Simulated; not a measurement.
Level of theory: DFT PBE, scalar-relativistic, plane waves, PAW, and for the lanthanide a 4f-in-core norm-conserving potential. Cutoff 770 eV, Γ-centred 6×6×8 mesh (8-atom cell), Gaussian smearing of 0.10 eV, no spin polarisation.

The zero of energy is the elements' standard structures at the same level (O₂ as a molecule); no fitted shifts are applied.

Question: Suggest a trial structure for a hexagonal metal with formula Er3O, with a formation energy near −1.39 eV/atom and a density near 9.47 g/cm³, in a cell of 8 atoms. Its symmetry should be P6_3/mcm (No. 193).

Answer: Er3O, space group P6_3/mcm (No. 193). Er has 2 O at 2.40 Å and 12 Er at 3.37–3.61 Å; around O lie 6 Er at 2.40 Å and 2 O at 2.81 Å.

```
Er O
1.0
     6.10974    0.00000    0.00000
    -3.05487    5.29119    0.00000
     0.00000    0.00000    5.61697
Er O
6 2
Cartesian
  1.9462 0.0000 1.4042
  0.9731 1.6854 4.2127
  -0.9731 1.6854 1.4042
  4.1636 0.0000 4.2127
  2.0818 3.6057 1.4042
  -2.0818 3.6057 4.2127
  0.0000 0.0000 0.0000
  0.0000 0.0000 2.8085
```

The volume per atom is 22.70 Å³. The density is 9.47 g/cm³ and the formation energy is −1.39 eV/atom. The gap on the 6×6×8 mesh of the 8-atom cell is 0 eV (a metal).

It was reached by relaxing an invented guess, and it needn't be the stable form of this composition. Other answers may fit too; this one was computed.

Symmetry constrained the relaxation, so the result can be a saddle point.

The lanthanide is trivalent by construction, without f bands, f moments or other valences. The reference runs of the other elements, and any phases without the lanthanide, used 420 eV, which shifts energies against them by under 10 meV/atom. The lanthanide's reference is the lowest of its hcp, dhcp and fcc cells.

Wall-clock times with 8 atoms in the input, where recorded: PBE single point, 20 s; PBE cell relaxation (2 runs), 2.1 to 4.7 min each. They ran on one thread of Arm Neoverse V1. Launch command: `dft run input.yaml --threads 1 --pin off --max-ram 2560MiB --backend cpu --events-out ev --progress --plain --runs-dir out`. The times give a sense of scale, and aren't a controlled comparison. The hosts were shared with other jobs. The program was a development build.
